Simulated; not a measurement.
# ¹³⁵Ba NMR of the central transition in BaH2 at a changed volume

Cell: an entry of the Crystallography Open Database (COD), relaxed with PBE at fixed cell and then changed (volume scaled by 1.04).

```cif
data_BaH2
_symmetry_space_group_name_H-M 'Pnma'
_symmetry_Int_Tables_number 62
_cell_length_a 6.8814
_cell_length_b 4.2228
_cell_length_c 7.9614
_cell_angle_alpha 90.000
_cell_angle_beta 90.000
_cell_angle_gamma 90.000
loop_
_atom_site_label
_atom_site_type_symbol
_atom_site_symmetry_multiplicity
_atom_site_Wyckoff_symbol
_atom_site_fract_x
_atom_site_fract_y
_atom_site_fract_z
Ba Ba 4 c 0.2606 0.2500 0.8882
H5 H 4 c 0.0279 0.2500 0.1812
H9 H 4 c 0.6459 0.2500 0.9282
```

One atom of each set is listed.

Computed with an electronic-structure code: DFT, PBE, plane waves and PAW (field gradients read without the response of the frozen cores, which leaves them typically 4 to 6 % off), scalar-relativistic, 420 eV cutoff, Γ-centred 4×7×4 k-points, Fermi–Dirac smearing 0.02 eV.

¹³⁵Ba has I = 3/2 and Q = 153.0 mb (Pyykkö 2018); at 11.7 T its Larmor frequency is ν₀ = 49.8 MHz (from the bare nuclear moment; shielding lowers the observed one by a per cent or two). Only the quadrupole interaction is simulated: positions count from each site's isotropic chemical shift, and shift anisotropy, dipolar and J coupling are left out.

Simulated pattern of one Ba site (static powder, Gaussian broadening 80 kHz):

```json
{"offset (kHz)": "-1005.5", "height": "1"}
{"offset (kHz)": "-938.1", "height": "13"}
{"offset (kHz)": "-870.8", "height": "31"}
{"offset (kHz)": "-803.5", "height": "34"}
{"offset (kHz)": "-736.2", "height": "36"}
{"offset (kHz)": "-668.9", "height": "38"}
{"offset (kHz)": "-601.6", "height": "40"}
{"offset (kHz)": "-534.3", "height": "43"}
{"offset (kHz)": "-467.0", "height": "46"}
{"offset (kHz)": "-399.6", "height": "50"}
{"offset (kHz)": "-332.3", "height": "54"}
{"offset (kHz)": "-265.0", "height": "61"}
{"offset (kHz)": "-197.7", "height": "72"}
{"offset (kHz)": "-130.4", "height": "92"}
{"offset (kHz)": "-63.1", "height": "98"}
{"offset (kHz)": "4.2", "height": "94"}
{"offset (kHz)": "71.6", "height": "100"}
{"offset (kHz)": "138.9", "height": "72"}
{"offset (kHz)": "206.2", "height": "42"}
{"offset (kHz)": "273.5", "height": "35"}
{"offset (kHz)": "340.8", "height": "31"}
{"offset (kHz)": "408.1", "height": "27"}
{"offset (kHz)": "475.4", "height": "11"}
{"offset (kHz)": "542.8", "height": "1"}
```

Q: Which |C_Q| and η does the pattern imply?

A: The pattern spans 1393 kHz before broadening and its centre of gravity is at -187 kHz, which fixes P_Q; the places of the horns and steps fix η. That gives P_Q = 19.3 MHz, |C_Q| = 17.5 MHz and η = 0.81. The sign of C_Q can't be read from the pattern.

With ν_Q/ν₀ up to 0.18, terms beyond second order are no longer negligible.

Without spin–orbit coupling (the program notes it for Ba) the gradients can shift by some per cent, and by up to a factor of two, as the program warns.

The run behind this (12 atoms in its input) took 10 s of wall time on one thread of AMD EPYC 9R14 (Zen 4). Launch command: `dft run input.yaml --threads 1 --pin off --max-ram 3072MiB --backend cpu --events-out ev --progress --plain --runs-dir out`. The host was shared, so the time is rough. The program was a development build.
